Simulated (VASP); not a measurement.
Runs of VASP 6.6.1 on CaBeBC. The structure is trigonal, space group P3m1 (No. 156). The conventional cell has a = 3.309 Å, b = 3.309 Å, c = 5.130 Å, α = 90.00°, β = 90.00°, γ = 120.00°. Ca (site symmetry 3m) has 3 C at 2.59 Å and 3 B at 2.73 Å as nearest neighbours. Be (site symmetry 3m) is surrounded by 3 C at 1.99 Å and 3 B at 2.10 Å. Around B (site symmetry 3m) lie 1 C at 1.43 Å. C (site symmetry 3m) has 1 B at 1.43 Å as nearest neighbours. The cell was built by a generator and needn't be a form met in nature.

```tsv
level	potentials or basis	cutoff (eV)	gap on the mesh (eV)	pressure (GPa)	relaxed volume (Å³/atom)	largest force (eV/Å)
RPBE	VASP PAW PBE potentials, release 64 (Ca_sv, Be, B, C)	600	none	0.0	12.55	-
PBE+D2	VASP PAW PBE potentials, release 64 (Ca_sv, Be, B, C)	600	none	0.0	11.77	0.01
PBEsol	VASP PAW PBE potentials, release 64 (Ca_sv, Be, B, C)	600	none	0.0	11.88	-
PBE+dDsC	VASP PAW PBE potentials, release 64 (Ca_sv, Be, B, C)	600	none	0.0	(b)	0.01
PBE	VASP PAW PBE potentials, release 64 (Ca_sv, Be, B_s, C_s)	900	none	0.0	(a)	0.01
```

Alike in all rows: task relaxation of cell and atoms; no spin polarisation; cell relaxed; k mesh 7 × 7 × 4; smearing fermi-dirac 0.05 eV.

Fill in the values left out.

(a) 12.21; (b) 11.82.

Caveats: the PAW data sets were made with another functional, which shifts forces and pressure a little (some runs); pairwise dispersion overbinds metals, which lowers pressure and volume (some runs); atom-pairwise D2, TS and ULG terms overbind metals (some runs).

A k mesh can miss the band edges.

A gap of «none» marks a metal or a gap under the smearing width.

Not every run made on this cell is shown here.

Cost: 5 timed runs behind this (inputs of 4 atoms) took 2.6 to 16 min of wall time each (median 3.5 min), on one MPI rank of AMD EPYC 9R45 (Zen 5) or Intel Xeon Platinum 8488C (Sapphire Rapids). Of these: PBE+D2 cell relaxation, 2.6 min; PBEsol cell relaxation, 3.5 min; RPBE cell relaxation, 5.7 min; PBE cell relaxation, 16 min. Launch command: `mpirun -np 1 vasp_std > vasp.out`. The times give a sense of scale, and aren't a controlled comparison. The hosts were shared, so the times are rough.
